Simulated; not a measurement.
In started on a Ti site next to In started on a Ti site in rutile TiO2, 72 atoms, charge −2

All numbers come from an electronic-structure code (PAW, plane waves, no spin–orbit coupling) at the single k point (¼, ¼, ¼) without its symmetry partners. The atoms were relaxed with PBEsol in a fixed cell; other functionals are single points on those atoms unless said otherwise. The valence top and gap of the host come from its small cell on a dense mesh, with the band extrema sought between the mesh points, lined up by the mean potential, PBEsol gap 1.87 eV, HSE06 gap 3.40 eV. The charge correction uses an assumed dielectric constant of 100.

Relaxed structure:

```cif
data_structure
_symmetry_space_group_name_H-M 'P 1'
_symmetry_Int_Tables_number 1
_cell_length_a 9.1828
_cell_length_b 9.1828
_cell_length_c 8.8166
_cell_angle_alpha 90.000
_cell_angle_beta 90.000
_cell_angle_gamma 90.000
_cell_volume 743.45
loop_
_atom_site_label
_atom_site_type_symbol
_atom_site_fract_x
_atom_site_fract_y
_atom_site_fract_z
_atom_site_occupancy
Ti1 Ti 0.00099 0.99964 0.00146 1
Ti2 Ti 0.99950 0.00012 0.33319 1
Ti3 Ti 0.99980 0.00050 0.66752 1
Ti4 Ti 0.00107 0.50346 0.99931 1
Ti5 Ti 0.99838 0.49758 0.33337 1
Ti6 Ti 0.00156 0.49924 0.66662 1
Ti7 Ti 0.50082 0.00286 0.00035 1
Ti8 Ti 0.49844 0.99779 0.33405 1
Ti9 Ti 0.50177 0.99939 0.66696 1
Ti10 Ti 0.49994 0.50055 0.66700 1
Ti11 Ti 0.24488 0.24658 0.16780 1
Ti12 Ti 0.24951 0.24750 0.50152 1
Ti13 Ti 0.24945 0.24901 0.83394 1
Ti14 Ti 0.25099 0.74868 0.16704 1
Ti15 Ti 0.24578 0.75002 0.50097 1
Ti16 Ti 0.25138 0.75406 0.83280 1
Ti17 Ti 0.74899 0.25055 0.16659 1
Ti18 Ti 0.74923 0.24667 0.50072 1
Ti19 Ti 0.75439 0.25118 0.83292 1
Ti20 Ti 0.75370 0.75480 0.16629 1
Ti21 Ti 0.75237 0.74985 0.50011 1
Ti22 Ti 0.75145 0.75203 0.83268 1
In1 In 0.50093 0.49961 0.99649 1
In2 In 0.49955 0.50013 0.33799 1
O1 O 0.14953 0.14918 0.99779 1
O2 O 0.14944 0.14901 0.33621 1
O3 O 0.15110 0.15107 0.66728 1
O4 O 0.14873 0.65451 0.99855 1
O5 O 0.14896 0.65394 0.33556 1
O6 O 0.14460 0.65703 0.66745 1
O7 O 0.65443 0.14875 0.99842 1
O8 O 0.65447 0.14828 0.33576 1
O9 O 0.65740 0.14420 0.66726 1
O10 O 0.66211 0.66136 0.00180 1
O11 O 0.66161 0.66137 0.33235 1
O12 O 0.65437 0.65413 0.66744 1
O13 O 0.33870 0.33855 0.00208 1
O14 O 0.33838 0.33840 0.33252 1
O15 O 0.34600 0.34584 0.66697 1
O16 O 0.34578 0.85167 0.99867 1
O17 O 0.34583 0.85112 0.33589 1
O18 O 0.34318 0.85554 0.66702 1
O19 O 0.85133 0.34596 0.99882 1
O20 O 0.85152 0.34558 0.33580 1
O21 O 0.85613 0.34281 0.66697 1
O22 O 0.85096 0.85079 0.99832 1
O23 O 0.85093 0.85058 0.33647 1
O24 O 0.84910 0.84897 0.66712 1
O25 O 0.09619 0.40131 0.16690 1
O26 O 0.09987 0.40396 0.50052 1
O27 O 0.09985 0.40424 0.83401 1
O28 O 0.09672 0.90349 0.16733 1
O29 O 0.09692 0.90323 0.50140 1
O30 O 0.09669 0.90309 0.83298 1
O31 O 0.60990 0.38979 0.16782 1
O32 O 0.60612 0.39443 0.51724 1
O33 O 0.60576 0.39391 0.81689 1
O34 O 0.59867 0.90369 0.16712 1
O35 O 0.59607 0.90015 0.50055 1
O36 O 0.59616 0.90031 0.83413 1
O37 O 0.40160 0.09618 0.16725 1
O38 O 0.40426 0.09940 0.50060 1
O39 O 0.40437 0.09965 0.83358 1
O40 O 0.39060 0.61015 0.16671 1
O41 O 0.39441 0.60593 0.51749 1
O42 O 0.39438 0.60548 0.81745 1
O43 O 0.90374 0.09643 0.16716 1
O44 O 0.90360 0.09685 0.50134 1
O45 O 0.90331 0.09652 0.83324 1
O46 O 0.90392 0.59857 0.16757 1
O47 O 0.90064 0.59574 0.50069 1
O48 O 0.90068 0.59602 0.83360 1
```

Chemical potentials μ are those of reference phases of the elements at zero temperature by the same functional (the usual solids, diamond for C, grey Sn, and the molecules H2, N2, O2, F2, Cl2, Br2 and S8).

```tsv
functional	E(defect) − E(host) − Σ nμ + q·E_VBM (eV)	monopole (eV)	alignment (eV)	formation energy at E_F = VBM (eV)	moment (μB)	wall time, shared host
PBEsol	13.39	0.09	-0.11	13.37	0 (no spin)	95 s on 8 threads of EPYC 7R13 (relaxation)
HSE06	15.82	0.09	-0.05	15.86	0 (no spin)	9.5 min on 8 threads of EPYC 7R13
```

HSE06 one-electron levels near the gap (the ten most localised at most), from the host's valence top, not corrected for the charge's images:

| level (eV) | spin | filling | atoms sharing it | element of the atom with most weight |
| --- | --- | --- | --- | --- |
| -0.03 | both | 2.00 | 46.8 | spread |
| 3.69 | both | 0.00 | 18.7 | Ti |

All elements are taken at their own reference at once; growth conditions shift these energies, within the limits that competing phases set.

One k point and a cell of this size can leave errors of several tenths of an eV in such numbers.
